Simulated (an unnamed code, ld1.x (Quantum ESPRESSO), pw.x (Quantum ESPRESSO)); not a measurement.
Au: does the TM potential hold in the solid?

```json
{
  "Element": "gold",
  "Generator": "ld1.x (Quantum ESPRESSO) 7.5",
  "Type": "norm-conserving Troullier–Martins (Kleinman–Bylander form)",
  "Functional": "LDA (PW92)",
  "Relativity": "scalar-relativistic",
  "Frozen core": "[Xe] 4f14",
  "Valence charge": "11",
  "Reference configuration": "5d10 6s1 6p0",
  "Partial waves": "6s (bound): rc 2.94 bohr; 5d (bound): rc 2.06 bohr; 6p (bound, empty): rc 3.30 bohr",
  "Local potential": "the p channel",
  "Core correction": "none"
}
```

Atomic tests: cutoffs needed: 45 Ry and 60 Ry (the cutoffs (Ry, on a coarse ladder) from which the occupation-weighted sum of valence levels, in a spherical-Bessel basis at the reference potential, stays within 10 and 1 mRy of its value at 400 Ry); ghost test: no extra level below or beside the all-electron valence levels (s, d, p, f tested) (spherical-Bessel basis up to 400 Ry, 20 bohr box); configuration tests: 1 of 9 tests not solved or not reliable.

Crystal test: bcc Au in pw.x 7.5, no spin, 14³ k-points, Fermi–Dirac smearing 0.01 Ry, cutoffs 75/300 Ry. The reference is all-electron LAPW (unnamed code) with the same functional, mesh and smearing; V0 and B0 come from Birch–Murnaghan fits to the pressures at five volumes. Errors are pseudo minus all-electron; Δ is the rms difference of the E(V) curves that follow from these fits, minima aligned, over ±6 % about the mean V0. Mesh and smearing are coarse, so the numbers serve the comparison and aren't converged zero-temperature values; the lattice is a test structure that the element need not adopt.

```
V (Å³/atom)  P all-electron (GPa)  P pseudo (GPa)
     15.767                 11.43           28.27
     16.182                  5.24           20.10
     16.597                  0.01           13.16
     17.012                 -4.39            7.27
     17.427                 -8.11            2.28
```

All-electron: a0 = 3.214 Å (V0 = 16.60 Å³/atom), B0 = 191.7 GPa.

Pseudopotential: mean pressure error (GPa): +13.38. The pressure does not cross zero within the volumes sampled, so no fit is given. The largest radius (3.30 bohr) exceeds half the bond length (2.63 bohr), so the spheres overlap, which is one possible source of error among others. This is a poor potential for the solid. Atomic configuration tests: 1 of 9 tests not solved or not reliable.

At the middle volume, how do free energy and pressure move when the wave cutoff is lowered (ecutrho kept at four times it)?

```csv
cutoff (Ry),shift of F (meV/atom),shift of P (GPa)
34,+1013.5,-63.25
45,+28.0,-2.25
60,+9.7,-0.09
```

The run at the middle volume (104 k-points, 6 iterations) took about 15 s on one core of a shared host (Neoverse-V1, 32 threads, 247 GiB, load 12).
